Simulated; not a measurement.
The calculation used an electronic-structure code, DFT PBE, scalar-relativistic, plane waves, PAW. All cells share a 420 eV cutoff and Γ-centred k meshes spaced at most about 0.3 Å⁻¹ (2π included). No spin polarisation.

Temperature and zero-point effects are left out.

Problem. Order these relaxed structures of Be₃Te₂Se by energy, lowest first, with the energy over the lowest of them.
A.

Space group P6_3mc (No. 186). a = 3.886 Å, b = 3.886 Å, c = 19.204 Å, α = 90.00°, β = 90.00°, γ = 120.00°
```tsv
atom	site	symmetry	x	y	z
Be	2b	3m.	0.3333	0.6667	0.1176
Be	2b	3m.	0.3333	0.6667	0.7914
Be	2b	3m.	0.6667	0.3333	0.9650
Te	2b	3m.	0.3333	0.6667	0.6639
Te	2b	3m.	0.6667	0.3333	0.8367
Se	2b	3m.	0.3333	0.6667	0.0004
```

B.

Space group Cmc2_1 (No. 36). a = 11.640 Å, b = 6.711 Å, c = 6.395 Å, α = 90.00°, β = 90.00°, γ = 90.00°
```
atom  site  symmetry       x       y       z
  Be    8b         1  0.8434  0.6778  0.6135
  Be    4a       m.. 0.0000  0.1480  0.6394
  Te    8b         1  0.6641  0.8313  0.4957
  Se    4a       m.. 0.0000  0.8399  0.4973
```

Solution. B (0 meV/atom), A (18 meV/atom). Counting Se or Te atoms around Be (for each partner element, those within 1.25 times its shortest distance or 1.15 times the sum of covalent radii, where it is the nearest in units of that sum or under 1.3): B has Be 4; A has Be 4. Both come from invented guesses.

These runs have no spin–orbit coupling, which can matter for Te. Cells relaxed within their symmetry can be saddle points. Some candidate types were left out of the draw beforehand, so a known form may be missing.
